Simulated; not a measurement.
# What DFT gives for HfRe$_{2}$

```
Hf Re
1.0
     0.00000    3.67752    3.67752
     3.67752    0.00000    3.67752
     3.67752    3.67752    0.00000
Hf Re
2 4
Direct
  0.00000 0.00000 0.00000
  0.25000 0.25000 0.25000
  0.62500 0.62500 0.62500
  0.12500 0.62500 0.62500
  0.62500 0.62500 0.12500
  0.62500 0.12500 0.62500
```

Method: PBE, no spin polarisation; PAW, plane waves to 420 eV, 8×8×8 Γ-centred mesh, fermi-dirac occupations (width 0.1 eV), atoms fixed.

(1) What does the stress say?

(2) Which element gives electrons and which takes them?

(3) Describe some of the short contacts.

(4) Is it stable against the elements?

(5) What happens at the Fermi level?

Origin: a known structure type with other elements, at an estimated volume, so it need not be a known compound.

## Answers

(1) The pressure is 13.1 GPa (compression positive), so with the atoms held at these fractions the cell would first expand.

(2) Bader charges in e: Hf +1.53, Re -0.77. In the mean Hf gives up most and Re takes most.

(3) Re–Re at 2.60 Å: least valence density 0.54 e/Å³ and ELF 0.35 there. Hf–Re at 3.05 Å: least valence density 0.25 e/Å³ and ELF 0.22 there. Hf–Hf at 3.18 Å: least valence density 0.16 e/Å³ and ELF 0.15 there. Both are smooth PAW fields, read partly inside the augmentation spheres.

(4) -0.31 eV an atom against the elements' usual phases (free molecules for gases, crystals otherwise, with no correction for O₂ or N₂), so it is bound against them; other compounds may still compete. Relaxing would lower it.

(5) It is a metal, with about 6.4 states/eV a cell as the mean within 0.25 eV of the Fermi level, mostly Re d (68 %) and Hf d (25 %).

The run behind this (6 atoms in its input) needed 54 s on one thread (processor not recorded). The program was a development build.
